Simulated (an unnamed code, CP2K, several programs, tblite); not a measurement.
Energy against volume for antiperovskite Ca₃SnO, at fixed shape and fractional coordinates, computed by several methods (PBE and r2SCAN, where shown, with plane waves in the unnamed code); the cell shown is that of r2SCAN. It is cubic, Pm-3m (No. 221); conventional cell a = 4.817 Å, 22.36 Å³ an atom. Around Sn lie 12 Ca at 3.41 Å; around O lie 6 Ca at 2.41 Å; around Ca lie 2 O at 2.41 Å and 4 Sn at 3.41 Å. Note: simulated data, non-magnetic, for a generated structure that need not be the stable one. Energies count from each curve's lowest point; fits are third-order Birch-Murnaghan.

```xyz
5
Lattice="4.8175 0.0000 0.0000 0.0000 4.8175 0.0000 0.0000 0.0000 4.8175" Properties=species:S:1:pos:R:3 pbc="T T T"
Sn    0.0000    0.0000    0.0000
O     2.4087    2.4087    2.4087
Ca    2.4087    2.4087    0.0000
Ca    2.4087    0.0000    2.4087
Ca    0.0000    2.4087    2.4087
```

GFN1-xTB (tblite), on the shape of the cell shown, as a cluster of 40 atoms at the zone centre:
```tsv
V (Å³/atom)	E (meV/atom)
19.678	28.08
21.019	0.00
22.361	2.25
23.703	32.42
25.044	82.00
```
The points scatter about a smooth fit, so no fit is quoted.

PBE/SZV (CP2K), on the shape of the cell shown:

| V (Å³/atom) | E (meV/atom) |
| --- | --- |
| 19.678 | 564.79 |
| 21.019 | 350.11 |
| 22.361 | 196.38 |
| 23.703 | 82.58 |
| 25.044 | 0.00 |

The lowest point is an end point, so the minimum isn't bracketed.

Question: PBE/DZVP (CP2K), on the shape of the cell shown, gives

| V (Å³/atom) | E (meV/atom) |
| --- | --- |
| 19.678 | 111.90 |
| 21.019 | 37.25 |
| 22.361 | 3.75 |
| 23.703 | 0.00 |
| 25.044 | 18.86 |

What equilibrium volume and bulk modulus follow?

Answer: V₀ = 23.20 Å³ an atom and B₀ = 51 GPa.

light PBE (260 eV, its own mesh), on the shape of the cell shown:
```tsv
V (Å³/atom)	E (meV/atom)
20.572	60.38
21.467	8.88
22.361	38.01
23.255	11.17
24.150	41.29
25.044	0.00
```
The points scatter about a smooth fit, as a low cutoff and a light mesh can make them, so no fit is quoted.

Question: PBE, on the shape of its own relaxed cell, gives
```csv
V (Å³/atom),E (meV/atom)
21.350,15.38
22.031,3.56
22.713,0.00
23.394,3.43
24.076,12.78
```
What equilibrium volume and bulk modulus follow?

Answer: V₀ = 22.70 Å³ an atom and B₀ = 55 GPa.

Wall time of the runs, where recorded: PBE single point in the unnamed code (11 runs, 5 atoms), 0.28 to 0.69 s each on 2 threads. They ran on Intel Xeon 6975P-C (Granite Rapids). The hosts were shared with other jobs. The unnamed code was a development build.
